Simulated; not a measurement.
An input:

```yaml
crystal:
  lattice:
    - [0.0, 5.6624364862, 5.6624364862]
    - [5.6624364862, 0.0, 5.6624364862]
    - [5.6624364862, 5.6624364862, 0.0]
  atoms:
    - { symbol: Rb, position: [0.125, 0.125, 0.125] }
    - { symbol: Rb, position: [0.875, 0.875, 0.875] }
hamiltonian:
  xc: blyp
  pseudopotentials:
    kind: paw
    paw:
      Rb: "pseudopotentials/Rb.paw"
basis:
  ecutwfc: 420
  fft_grid_basis: typed
kpoints:
  mp_grid: { grid: [6, 6, 6], shift: [0, 0, 0] }
magnetization:
  spin_polarized: false
scf:
  occupations: { method: fermi_dirac, width: 0.1 }
  lower_state_search: "off"
output:
  stress: true
  write_density: true
  write_potential: true
  elf: true
  volumetric_format: npy
```

Terminal output

```
Engine: dft, aarch64-unknown-linux-gnu
Pseudopotentials: kind: paw
Pseudopotential: Rb, paw, valence charge 9, recommended cutoff 420 eV (normal) 
Functional definition: BLYP
  parameter beta = 0.0042
  parameter a = 0.04918
  parameter b = 0.132
  parameter c = 0.2533
  parameter d = 0.349
  exchange = b88_x(beta = beta)
  correlation = lyp_c(a = a, b = b, c = c, d = d)
Crystal: 2 atoms, lattice volume = 363.112 Å³
Basis set: ecut = 420 eV, 7119 PW (Γ), exchange–correlation on 108×108×108 points (8 copies of the dense FFT grid, shifted against one another)
Bands: 13, of which v1, the nominal top of the filled ones, is band 9 counted from 1 (8 counted from 0)
Symmetry: 48 space group operations
Space group: Fd-3m (ITA 227), of the structure as read, at distance tolerance 7.1e-5 Å
k-points: 16 of 216
Non-local potential: Rb, projectors of the file, l = 0: 3, l = 1: 2, l = 2: 2
PAW form: soft (Blöchl's): semilocal exchange-correlation on the pseudo side does not see the compensation charge
PAW frozen core: Rb, regenerated for the run's functional, and the local potential with it (the file was generated under x = pbe(κ = 0.804, μ = 0.2195149727645171), c = pbe(β = 0.06672455060314922))
PAW one-centre angular grid: Rb, 110 points (default); XC on 64 Gauss nodes
Initial density: superposition of atomic densities (neutral atoms: chi_scale 0, normalization atom), corrected by the library's trained network
Initial wavefunctions: pseudopotential atomic-orbital guess
Functional: x = b88, c = lyp
SCF iter   1: F=—  HF=-6559.078665 eV  |F-HF|=—  |Δ(HF+E_count)|=         —  Δρ=1.67e-3  dr2=1.60e-2  ethr=1.77e-3  ⟨swp⟩=7.3  Hψ=1416  notcnv=0
SCF iter   2: F=—  HF=-6559.081292 eV  |F-HF|=—  |Δ(HF+E_count)|=   2.63e-3  Δρ=9.86e-4  dr2=1.24e-2  ethr=8.89e-5  ⟨swp⟩=2.5  Hψ=428  notcnv=0
SCF iter   3: F=—  HF=-6559.084494 eV  |F-HF|=—  |Δ(HF+E_count)|=   3.20e-3  Δρ=3.94e-4  dr2=2.20e-3  ethr=6.91e-5  ⟨swp⟩=2.0  Hψ=275  notcnv=0
SCF iter   4: F=—  HF=-6559.085826 eV  |F-HF|=—  |Δ(HF+E_count)|=   1.33e-3  Δρ=4.51e-5  dr2=1.76e-5  ethr=1.22e-5  ⟨swp⟩=2.0  Hψ=250  notcnv=0
SCF iter   5: F=—  HF=-6559.085845 eV  |F-HF|=—  |Δ(HF+E_count)|=   1.93e-5  Δρ=1.26e-5  dr2=6.88e-7  ethr=9.80e-8  ⟨swp⟩=2.6  Hψ=373  notcnv=0
SCF iter   6: F=-6559.085850 eV  HF=-6559.085850 eV  |F-HF|=6.04e-8  |Δ(HF+E_count)|=   4.84e-6  Δρ=3.46e-6  dr2=4.92e-8  ethr=5.56e-10  ⟨swp⟩=15.6  Hψ=1971  notcnv=0
SCF 1 converged in 6 iterations: F = -6559.085850 eV  dr2 = 4.92e-8
WARN: The input density's exchange-correlation potential varies sharply where the density is thin. Do not read a vacuum level from v_tot or v_xc, or from such a field of the output density. On a cell that repeats whose density bears no net charge and no dipole along the vacuum's axis use v_es (v_loc + v_h of the components); under efield.dipole_correction with no amplitude use v_es + v_field, which holds any external_charges[].barrier, or the levels of the report's work_function block, which leave it out; under a non-zero efield.amplitude the vacuum is tilted and has no level; on a cell that repeats and bears such a dipole with no correction it is tilted too, and efield.dipole_correction with no amplitude gives each side of its ramp a level where efield: is served; in a cell that repeats whose density bears a net charge (total_charge, or a fill off its count) it is curved and has none; of a slab under crystal.periodic whose density bears no net charge use v_es, which has a level on each side, short of where the two are joined; of another it falls or rises all the way out and has none; of a slab beside external_charges read slab_vacuum_level instead, which it has where they leave it neutral. The grid or the basis barely resolves most such structure, and the values can differ between equally converged runs; as a rule a tighter scf.convergence.dr2_threshold does not remove it. Where the density itself ripples (under the LDA too) a higher basis.ecutwfc lessens it. The files hold the spikes' plane waves up to the density's cutoff. Files: v_tot and the like, and their columns of v_z.tsv (output.write_potential); v_xc and the like, and their columns of v_comp_z.tsv (output.write_potential_components); where files of the output density stand in their place, no point of their own thin density is over the threshold below, and this is of outcome.potential() and, of a run that writes arrays (npy), the arrays of these names. Measured: with its Gaussian average of σ = 0.25 Å subtracted twice, the exchange-correlation potential is over 0.1 eV at 3368 of the grid points where the equally averaged density (valence and model cores) is under 1e-3 e/Å³, and 4.09 eV at the most among them, at an averaged density of 5.3e-4 e/Å³. See output.write_potential in the manual, Limitations
SCF converged after 6 iterations
Free energy (F): -6559.085850 eV
Harris-Foulkes:  -6559.085850 eV  (|F-HF|=6.04e-8)
Internal energy: -6559.036264 eV  (E = F + TS)
E sigma→0 (E₀):  -6559.061057 eV
Entropy (-TS):   -0.049586 eV (-24.793 meV/atom)
Fermi energy:    0.213567 eV
--- Per-component energies (eV) ---
  E_band       = -274.673122
  E_kinetic    = 379.791395
  E_local      = -1765.121424  (includes V_loc(G=0)·N_el)
  E_nonlocal   = 349.762410
  E_hartree    = 549.908765
  E_xc         = -254.031642
  E_vxc        = -263.970438  (∫ρ·V_xc dr)
  E_paw        = -5264.703647  (= ΣΔE_a)
  E_vpaw       = -74.946500  (= ΣTr[D̂ρ^β])
  E_aug_tail   = -0.000002  (compensation charges beyond the density's cutoff)
  E_ewald      = -554.797088
  E_core_change = 0.154970  (= ΣΔE_core)
  E_smearing   = -0.049586  (= −TS)
  E_closure    = -0.000000  (closes the sum)
  Σ components = -6559.085850   (vs F -6559.085850, Δ=0.00e0)
--- Stress (GPa, compression-positive) ---
       -0.046751       0.000000       0.000000
        0.000000      -0.046751       0.000000
       -0.000000       0.000000      -0.046751
  P = ⅓ Tr σ = -0.0468 GPa (-0.468 kbar)
--- Band table (eV; the first three rows and the last of 16) ---
  k-point 0: bands = ["-29.0898", "-29.0860", "-13.1606", "-13.1606", "-13.1606", "-13.1252", "-13.1252", "-13.1252", "-0.9485", "2.1240", "2.1240", "2.1240", "2.4204"]
  k-point 1: bands = ["-29.0896", "-29.0862", "-13.1615", "-13.1615", "-13.1601", "-13.1259", "-13.1244", "-13.1244", "-0.8482", "1.6073", "2.0896", "2.0896", "2.2975"]
  k-point 2: bands = ["-29.0892", "-29.0866", "-13.1631", "-13.1631", "-13.1590", "-13.1272", "-13.1228", "-13.1228", "-0.5724", "0.8899", "2.0748", "2.0748", "2.0810"]
  k-point 15: bands = ["-29.0879", "-29.0879", "-13.1671", "-13.1671", "-13.1432", "-13.1432", "-13.1189", "-13.1189", "0.2278", "0.2278", "1.2861", "1.2861", "2.2401"]
```

The BLYP equation of state behind this (2 atoms in its input) took 3.5 s of wall time on 2 threads of Arm Neoverse V1. The host was shared with other jobs. The program was a development build.
